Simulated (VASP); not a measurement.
# Si63C64 (a cell with a defect) in VASP: hyperfine couplings with PBE

Aim: the hyperfine couplings of Si63C64 (a cell with a defect) with PBE.

All numbers are computed with VASP 6.6.1; they aren't measurements. Logs are shortened: lines on timing, memory, paths and dates and some standing lists are left out, and cuts for length are marked.

## (1) The structure

The cell holds a defect, 127 atoms: a = 12.377 Å, b = 12.377 Å, c = 10.129 Å, α = 90.00°, β = 90.00°, γ = 120.00°.

The cell was built by a generator and needn't be a form met in nature.

## (2) Hyperfine couplings, PBE, collinear spin, ferromagnetic start

Contents of INCAR:

```
  PREC = Accurate
  ENCUT = 420
  EDIFF = 1E-7
  ISMEAR = 0
  SIGMA = 0.01
  LREAL = F
  LASPH = T
  NELM = 80
  ALGO = Normal
  ISIF = 2
  LWAVE = F
  LCHARG = F
  ISPIN = 2
  MAGMOM = 0 0 0 0 0 0 0 0 0 0 0 0 0 0 0 0 0 0 0 0 0 0 0 0 0 0 0 0 0 0 0 0 0 0 0 0 0 0 0 0 0 0 0 0 0 0 0 0 0 0 0 0 0 0 0 0 0 0 0 0 0 0 0 0.75 0.75 0 0 0.75 0 0 0 0 0 0 0 0 0 0 0 0 0 0 0 0.75 0 0 0 0 0 0 0 0 0 0 0 0 0 0 0 0 0 0 0 0 0 0 0 0 0 0 0 0 0 0 0 0 0 0 0 0 0 0 0 0 0 0 0
  LORBIT = 11
  NUPDOWN = 3
  GGA = PE
  LHYPERFINE = T
  NELECT = 509
  ISYM = 0
  NCORE = 4
  LDMATRIX = T
  NGYROMAG = -8.4655 10.7084
  LEFG = T
```

Contents of KPOINTS:

```
regular mesh
0
Gamma
  1 1 1
```

Contents of POSCAR:

```
Si63C64                                 
1.0
   12.3767288000      0.0000000000      0.0000000000
   -6.1883644000     10.7185615566      0.0000000000
    0.0000000000      0.0000000000     10.1289978000
  Si              C             
    63    64
Direct
     0.0003166433075706    0.0006332894806418    0.0007403385481365
     0.0000039953837802    0.0000079930552778    0.4981604473829321
     0.1664939591878052    0.0835060436208292    0.7493233974455873
     0.0003166507433235    0.2496833487798588    0.0007403350186309
     0.0836112051432296    0.4154482175570458    0.2497415868417762
     0.0000039984887099    0.2499960019557121    0.4981604463074589
[... 119 lines left out ...]
     0.7497132029705094    0.7497154878422014    0.6866962593200504
     0.9163574217196917    0.8327148548111942    0.9369486284152559
```

Potentials or basis: VASP PAW PBE potentials, release 64 (Si, C).

Launch:

```bash
> cat potpaw_PBE.64/Si/POTCAR potpaw_PBE.64/C/POTCAR > POTCAR
> mpirun -np 8 vasp_std > vasp.out
```

OUTCAR:

```text
PREC = Accurate
   ENCUT = 420
   EDIFF = 1E-7
   ISMEAR = 0
   LREAL = F
   LASPH = T
   NELM = 80
   ISIF = 2
   ISPIN = 2
   LORBIT = 11
   NUPDOWN = 3
   GGA = PE
   NELECT = 509
   ISYM = 0

 ion  position               nearest neighbor table
   1  0.000  0.001  0.001-  64 1.84  67 1.89 115 1.89 127 1.91   4 3.08  20 3.08  13 3.09  61 3.09
                            48 3.09  16 3.09  12 3.10  60 3.10  51 3.11   3 3.11  63 3.12
   2  0.000  0.000  0.498-  65 1.84  77 1.89 125 1.89  66 1.92  13 3.08  61 3.08  18 3.09  50 3.09
                            62 3.09  14 3.09   6 3.09  22 3.09   3 3.11  51 3.11  63 3.11
   3  0.166  0.084  0.749-  86 1.90  66 1.90  82 1.90  67 1.91   7 3.09  51 3.09  19 3.10  15 3.10
                            18 3.10  23 3.10  63 3.10  16 3.11   2 3.11  22 3.11  20 3.11   1 3.11
   4  0.000  0.250  0.001-  68 1.84 115 1.89  71 1.89 119 1.91  20 3.08   1 3.08   5 3.09  49 3.09
                            48 3.09  24 3.09  52 3.10   8 3.10  51 3.11   7 3.11  55 3.12
   5  0.084  0.415  0.250-  68 1.83  88 1.89  69 1.91  72 1.92  21 3.07   6 3.08  49 3.08   4 3.09
                            24 3.09  26 3.10  25 3.10  53 3.10   8 3.10  10 3.11   9 3.11
   6  0.000  0.250  0.498-  65 1.84  69 1.89 113 1.89  70 1.92  49 3.08   5 3.08  26 3.09  50 3.09
                            10 3.09  54 3.09  22 3.09   2 3.09   7 3.11  51 3.11  55 3.11
   7  0.166  0.333  0.749-  70 1.90  86 1.90  90 1.90  71 1.91   3 3.09  51 3.09  27 3.10  11 3.10
                            26 3.10  55 3.10  23 3.10  24 3.11   6 3.11  22 3.11   4 3.11  20 3.11
   8  1.000  0.500  0.000- 119 1.89  72 1.89  75 1.90 123 1.90  52 3.09  53 3.09  56 3.09  24 3.09
                            28 3.10   9 3.10   4 3.10  12 3.10  55 3.10   5 3.10  11 3.10  59 3.11
   9  0.084  0.667  0.250-  76 1.89  72 1.89  92 1.90  73 1.91  25 3.09  29 3.09  28 3.09  12 3.10
[... 171 lines left out ...]
 126  0.750  0.750  0.687-  43 1.89  47 1.90  62 1.90  63 1.90
 127  0.916  0.833  0.937-  60 1.89  12 1.89  63 1.90   1 1.91

IMPORTANT INFORMATION: All symmetrisations will be switched off!
NOSYMM: (Re-)initialisation of all symmetry stuff for point group C_1.

----------------------------------------------------------------------------------------

                                     Primitive cell

  volume of cell :    1343.7202

  direct lattice vectors                    reciprocal lattice vectors
    12.376728800  0.000000000  0.000000000     0.080796793  0.046648050  0.000000000
    -6.188364400 10.718561557  0.000000000     0.000000000  0.093296101  0.000000000
     0.000000000  0.000000000 10.128997800     0.000000000  0.000000000  0.098726451

  length of vectors
    12.376728800 12.376728800 10.128997800     0.093296101  0.093296101  0.098726451

  position of ions in fractional coordinates (direct lattice)
     0.000316643  0.000633289  0.000740339
     0.000003995  0.000007993  0.498160447
     0.166493959  0.083506044  0.749323397
     0.000316651  0.249683349  0.000740335
     0.083611205  0.415448218  0.249741587
     0.000003998  0.249996002  0.498160446
[... 119 lines left out ...]
     0.749713203  0.749715488  0.686696259
     0.916357422  0.832714855  0.936948628

  ion indices of the primitive-cell ions
   primitive index   ion index
                 1           1
                 2           2
                 3           3
                 4           4
                 5           5
                 6           6
[... 70 lines left out ...]
                77          77
                78          78
   k-points           NKPTS =      1   k-points in BZ     NKDIM =      1   number of bands    NBANDS=    320
   number of dos      NEDOS =    301   number of ions     NIONS =    127
   total plane-waves  NPLWV = 493920
   dimension x,y,z NGX =    84 NGY =   84 NGZ =   70
   dimension x,y,z NGXF=   168 NGYF=  168 NGZF=  140
   ions per type =              63  64
   NGX,Y,Z   is equivalent  to a cutoff of  11.28, 11.28, 11.49 a.u.
   NGXF,Y,Z  is equivalent  to a cutoff of  22.57, 22.57, 22.98 a.u.
 SYSTEM =  unknown system
   PREC   = accura    normal or accurate (medium, high low for compatibility)
   ISTART =      0    job   : 0-new  1-cont  2-samecut
   ICHARG =      2    charge: 1-file 2-atom 10-const
   ISPIN  =      2    spin polarized calculation?
   LNONCOLLINEAR =      F non collinear calculations
   LSORBIT =      F    spin-orbit coupling
   LASPH  =      T    aspherical Exc in radial PAW
   ENCUT  =  420.0 eV  30.87 Ry    5.56 a.u.  20.68 20.68 16.93*2*pi/ulx,y,z
   NELM   =     80;   NELMIN=  2; NELMDL= -5     # of ELM steps
   EDIFF  = 0.1E-06   stopping-criterion for ELM
   LREAL  =      F    real-space projection
   EDIFFG = 0.1E-05   stopping-criterion for IOM
   NSW    =      0    number of steps for IOM
   IBRION =     -1    ionic relax: 0-MD 1-quasi-New 2-CG
   NFREE  =      0    steps in history (QN), initial steepest desc. (CG)
   ISIF   =      2    stress and relaxation
   ISYM   =      0    0-nonsym 1-usesym 2-fastsym
[... 626 lines left out ...]
     -1.54121      2.67625      0.00750         0.000337     -0.000195      0.000236
     -1.53611      4.45301      2.52963        -0.000793     -0.000770     -0.000210
     -1.54702      2.67960      5.04587         0.002302     -0.001330      0.003882
[... 119 lines left out ...]
      4.63948      8.03587      6.95554        -0.001106     -0.000237     -0.000519
      6.18836      8.92551      9.49035         0.000002      0.001979      0.002711
 -----------------------------------------------------------------------------------
    total drift:                                0.000001      0.000002      0.022223

  FREE ENERGIE OF THE ION-ELECTRON SYSTEM (eV)
  ---------------------------------------------------
  free  energy   TOTEN  =      -938.7004602237 eV

  energy  without entropy=     -938.7004602237  energy(sigma->0) =     -938.70046022

 Electric field gradients (V/A^2)
---------------------------------------------------------------------
 ion       V_xx      V_yy      V_zz      V_xy      V_xz      V_yz
---------------------------------------------------------------------
   1       3.966     8.280   -12.245    -0.000    -0.000     8.622
   2       2.672   -19.929    17.257    -0.000     0.000    -0.492
   3      -0.167    -1.909     2.076    -1.509    -0.857     0.495
   4       7.201     5.044   -12.245    -1.868     7.467    -4.311
   5       7.467   -12.045     4.578   -10.448    -1.417   -11.921
   6     -14.278    -2.978    17.257     9.786    -0.426     0.246
[... 119 lines left out ...]
 126      -0.380    -0.560     0.940    -0.224    -0.323     0.105
 127      -2.146    -2.324     4.470     0.001     0.000    -0.087
---------------------------------------------------------------------

 Electric field gradients after diagonalization (V/A^2)
 (convention: |V_zz| > |V_xx| > |V_yy|)
----------------------------------------------------------------------
 ion       V_xx      V_yy      V_zz     asymmetry (V_yy - V_xx)/ V_zz
----------------------------------------------------------------------
   1      11.421     3.966   -15.387       0.485
   2      17.263     2.672   -19.935       0.732
   3       2.594     0.186    -2.780       0.866
   4      11.421     3.965   -15.387       0.485
   5      14.227     7.459   -21.686       0.312
   6      17.263     2.672   -19.935       0.732
[... 119 lines left out ...]
 126      -0.717    -0.312     1.029       0.394
 127      -2.325    -2.146     4.472       0.040
----------------------------------------------------------------------

           NMR quadrupolar parameters

 Cq : quadrupolar parameter    Cq=e*Q*V_zz/h
 eta: asymmetry parameters     (V_yy - V_xx)/ V_zz
 Q  : nuclear electric quadrupole moment in mb (millibarn)
----------------------------------------------------------------------
 ion       Cq(MHz)       eta       Q (mb)
----------------------------------------------------------------------
   1      -0.037       0.485       1.000
   2      -0.048       0.732       1.000
   3      -0.007       0.866       1.000
   4      -0.037       0.485       1.000
   5      -0.052       0.312       1.000
   6      -0.048       0.732       1.000
[... 119 lines left out ...]
 126       0.002       0.394       1.000
 127       0.011       0.040       1.000
----------------------------------------------------------------------

 Fermi contact (isotropic) hyperfine coupling parameter (MHz)
 -------------------------------------------------------------
  ion      A_pw      A_1PS     A_1AE     A_1c      A_tot
 -------------------------------------------------------------
   1      -0.033    -0.033     5.040    -0.008     5.040
   2      -0.036    -0.036     7.116     0.019     7.116
   3      -0.005    -0.005     0.636    -0.002     0.636
   4      -0.033    -0.033     5.040    -0.008     5.040
   5      -0.033    -0.033     7.115     0.027     7.115
   6      -0.036    -0.036     7.116     0.019     7.116
[... 119 lines left out ...]
 126       0.052     0.052     0.134    -0.097     0.134
 127       0.865     0.871     4.367    -1.500     4.361
 -------------------------------------------------------------

 Dipolar hyperfine coupling parameters (MHz)
 ---------------------------------------------------------------------
  ion      A_xx      A_yy      A_zz      A_xy      A_xz      A_yz
 ---------------------------------------------------------------------
   1       0.227    -0.031    -0.195     0.000     0.000     0.324
   2       0.304    -0.426     0.123     0.000     0.000    -0.244
   3       0.119     0.169    -0.288     0.044    -0.068     0.039
   4       0.033     0.162    -0.195     0.112     0.281    -0.162
   5       0.234    -0.415     0.181    -0.000    -0.036    -0.162
   6      -0.244     0.121     0.123     0.316    -0.211     0.122
[... 119 lines left out ...]
 126      -0.103    -0.039     0.142     0.116     0.127     0.057
 127      -1.554     0.768     0.786    -0.000     0.000     1.608
 ---------------------------------------------------------------------

 Total hyperfine coupling parameters after diagonalization (MHz)
 (convention: |A_zz| > |A_xx| > |A_yy|)
 ----------------------------------------------------------------------
  ion      A_xx      A_yy      A_zz     asymmetry (A_yy - A_xx)/ A_zz
 ----------------------------------------------------------------------
   1       5.261     4.592     5.267      -0.127
   2       7.331     6.597     7.419      -0.099
   3       0.745     0.333     0.830      -0.496
   4       5.261     4.592     5.267      -0.127
   5       7.308     6.658     7.379      -0.088
   6       7.331     6.597     7.420      -0.099
[... 119 lines left out ...]
 126       0.107    -0.073     0.367      -0.492
 127       3.530     2.808     6.747      -0.107
 ---------------------------------------------------------------------

 Spin-spin contribution to zero-field splitting tensor (MHz)
 ---------------------------------------------------------------
      D_xx      D_yy      D_zz      D_xy      D_xz      D_yz
 ---------------------------------------------------------------
     22.377    22.374   -44.751    -0.002     0.000    -0.000
 ---------------------------------------------------------------

 after diagonalization
 ---------------------------------------------
     D_diag          eigenvector (x,y,z)
 ---------------------------------------------
     22.373       0.479     0.878    -0.000
     22.379      -0.878     0.479    -0.000
    -44.751      -0.000     0.000     1.000
---------------------------------------------

 total charge

# of ion       s       p       d       tot
------------------------------------------
    1        0.703   0.972   0.000   1.674
    2        0.703   0.973   0.000   1.675
    3        0.704   0.963   0.000   1.667
    4        0.703   0.972   0.000   1.674
    5        0.706   0.971   0.000   1.677
    6        0.703   0.973   0.000   1.675
[... 119 lines left out ...]
  126        0.833   1.711   0.000   2.543
  127        0.837   1.702   0.000   2.539
--------------------------------------------------
tot         97.846 169.836   0.000 267.682

 magnetization (x)

# of ion       s       p       d       tot
------------------------------------------
    1       -0.002  -0.004   0.000  -0.006
    2       -0.002  -0.004   0.000  -0.006
    3       -0.000  -0.001   0.000  -0.001
    4       -0.002  -0.004   0.000  -0.006
    5       -0.002  -0.004   0.000  -0.006
    6       -0.002  -0.004   0.000  -0.006
[... 119 lines left out ...]
  126        0.000   0.001   0.000   0.001
  127        0.002   0.022   0.000   0.024
--------------------------------------------------
tot          0.098   1.420   0.000   1.518
```

It took 33 min on 8 MPI ranks of Intel Xeon Platinum 8175M at 2.50GHz (Skylake/Cascade Lake), shared host; peak memory 0.37 GiB.

What came out:

| Quantity | Value |
| --- | --- |
| Free energy | -938.7005 eV |
| Largest force | 0.010 eV/Å |
| Net moment | 3.00 μB per cell |
| Site moments | Si -0.01, -0.00, +0.00, +0.01; C +0.30, +0.31, +0.02, +0.00, +0.03, -0.00 μB |
| Valence electrons inside the program's atomic spheres | Si 1.67, 1.68; C 2.49, 2.54, 2.55 |

Forces in eV/Å, atoms in the order of the input:
```
Si   0.000  0.000  0.000
Si   0.000  0.003  0.004
Si   0.001  0.000 -0.001
Si   0.000  0.000  0.000
Si  -0.001 -0.001  0.000
Si   0.002 -0.001  0.004
Si   0.000  0.001 -0.001
Si   0.003  0.001  0.001
Si   0.003  0.002 -0.001
Si   0.000  0.000  0.000
Si   0.002 -0.001 -0.001
Si   0.003  0.002  0.001
Si  -0.001  0.000  0.000
Si   0.001  0.000  0.000
Si   0.000  0.002 -0.001
Si   0.001  0.000  0.000
Si   0.000  0.001  0.000
Si   0.002 -0.001  0.004
Si  -0.002 -0.001 -0.001
Si   0.000  0.000  0.000
Si   0.001 -0.001  0.000
Si  -0.002 -0.001  0.004
Si  -0.001  0.000 -0.003
Si   0.000  0.001  0.000
Si   0.000  0.002  0.000
Si   0.000  0.002  0.004
Si  -0.002 -0.001 -0.001
Si   0.001  0.001  0.003
Si   0.002 -0.001  0.000
Si   0.000  0.000  0.000
Si   0.000  0.000 -0.002
Si   0.000 -0.002  0.003
Si   0.000 -0.003 -0.001
Si   0.000  0.000  0.000
Si   0.002 -0.001 -0.001
Si   0.000 -0.003  0.001
Si  -0.001  0.000 -0.003
Si   0.000 -0.001  0.000
Si   0.000 -0.002 -0.003
Si  -0.003  0.001  0.001
Si  -0.003  0.002 -0.001
Si   0.000  0.000  0.000
Si  -0.002  0.001 -0.003
Si  -0.001  0.001  0.003
Si  -0.002 -0.001  0.000
Si   0.000  0.000  0.000
Si   0.000  0.002 -0.001
Si  -0.001 -0.001  0.000
Si   0.000  0.001  0.000
Si  -0.002 -0.001  0.004
Si  -0.001  0.000 -0.001
Si   0.000 -0.003  0.001
Si   0.001  0.000 -0.003
Si   0.000 -0.001  0.000
Si   0.001  0.000 -0.003
Si   0.000  0.000  0.001
Si   0.000  0.001 -0.003
Si   0.000  0.000 -0.003
Si   0.002  0.001 -0.003
Si  -0.003  0.002  0.001
Si   0.001  0.000  0.000
Si  -0.001  0.000  0.000
Si   0.000  0.001 -0.003
C    0.000  0.002  0.002
C    0.000  0.000  0.010
C    0.000  0.001 -0.001
C   -0.001  0.001  0.002
C    0.002 -0.001  0.002
C    0.000 -0.001  0.001
C    0.001 -0.001 -0.001
C    0.000 -0.001  0.002
C    0.000 -0.002 -0.001
C    0.000  0.000  0.001
C    0.000  0.001 -0.001
C    0.001 -0.003  0.000
C   -0.002  0.001 -0.001
C   -0.001  0.001  0.001
C    0.001  0.000 -0.001
C   -0.002  0.002  0.000
C    0.001 -0.001 -0.001
C   -0.001  0.000  0.001
C   -0.001  0.001  0.000
C   -0.003  0.001  0.000
C   -0.002 -0.001  0.002
C    0.000 -0.001  0.001
C   -0.001 -0.001 -0.001
C   -0.002 -0.001  0.003
C    0.000  0.001 -0.001
C    0.000 -0.002  0.000
C    0.000 -0.001  0.000
C   -0.001 -0.003  0.000
C   -0.001  0.000 -0.001
C   -0.002  0.001  0.000
C   -0.004 -0.002  0.001
C    0.000  0.000  0.001
C    0.000  0.001 -0.001
C    0.000  0.001  0.001
C    0.000  0.004  0.001
C    0.003  0.001  0.000
C   -0.002  0.001 -0.001
C   -0.001 -0.001 -0.003
C    0.001 -0.001 -0.001
C    0.000  0.000 -0.002
C    0.000 -0.002 -0.001
C    0.000  0.000  0.001
C    0.000  0.001 -0.001
C    0.000  0.000 -0.002
C    0.001  0.000 -0.001
C    0.002  0.001  0.000
C    0.004 -0.002  0.001
C    0.002  0.002  0.000
C   -0.001 -0.001 -0.001
C    0.001  0.000  0.001
C    0.001  0.001  0.000
C    0.001  0.001  0.002
C    0.002  0.001 -0.001
C    0.001 -0.001 -0.003
C   -0.001 -0.001 -0.001
C    0.002 -0.001  0.003
C    0.000  0.000 -0.004
C    0.000  0.001 -0.003
C    0.000  0.000  0.000
C    0.000  0.000 -0.002
C    0.002  0.001 -0.001
C    0.001  0.001  0.001
C   -0.001  0.000 -0.001
C    0.000  0.002  0.003
```

Caveat: the cell carries a net charge on a neutralising background, which shifts energy and pressure; the total moment is fixed, so each spin has its own Fermi level.
